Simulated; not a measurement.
# CsBr: a single-point run

The task is a single-point run on CsBr. The structure is shown as the input types it. The cell is built on a prototype (rocksalt) and needn't be the phase found in nature.

Computed with an electronic-structure code (density functional or hybrid calculation with the settings of its input, plane waves (as first typed), unless a step's input says otherwise).

4 further runs of the same task are left out: 4 that didn't finish.

**1. The starting structure**

It takes space group Fm-3m (No. 225, cubic). Conventional cell: a = 7.314 Å, b = 7.314 Å, c = 7.314 Å, α = 90.00°, β = 90.00°, γ = 90.00°. Cs (site symmetry m-3m) is surrounded by 6 Br at 3.66 Å. Around Br (site symmetry m-3m) lie 6 Cs at 3.66 Å.

Structure file:

```
Cs Br
1.0
     0.00000    3.65696    3.65696
     3.65696    0.00000    3.65696
     3.65696    3.65696    0.00000
Cs Br
1 1
Cartesian
  0.0000 0.0000 0.0000
  3.6570 3.6570 3.6570
```

**2. Running it**

Input file input.yaml:

```yaml
crystal:
  lattice:
    - [0.0, 3.6569616476, 3.6569616476]
    - [3.6569616476, 0.0, 3.6569616476]
    - [3.6569616476, 3.6569616476, 0.0]
  atoms:
    - { symbol: Cs, position: [0.0, 0.0, 0.0] }
    - { symbol: Br, position: [0.5, 0.5, 0.5] }
kpoints:
  mp_grid: { grid: [4, 4, 4] }
hamiltonian:
  xc: r2scan
scf:
  occupations: { method: fixed }
  n_extra_bands: 4
  max_iter: 77
output:
  forces: true
  stress: true
  eigenvalues: true
basis:
  ecutwfc: 80
```

On the command line:

```sh
dft run input.yaml --threads 4 --pin off --max-ram 3686MiB --backend cpu --events-out ev --progress --plain --runs-dir out
```

What happens when this is run?

The run converged and reported no error, with warnings (cutoff below recommended). Its log warns: «basis.ecutwfc = 80 eV is below the records' recommended 500 eV ...»

In the input, basis.ecutwfc is 80. The basis cutoff is far too low: the plane waves can't represent the orbitals near the cores. The potentials' recommended cutoff is 500 eV.

Run again and compare: delete basis.ecutwfc (the default then holds).

Run times: of two timed runs behind this (inputs of 2 atoms), the shorter took 0.61 s of wall time and the longer 1.4 s, on 4 threads (processor not recorded). Among them: r2SCAN single point, 1.4 s. The program was a development build.
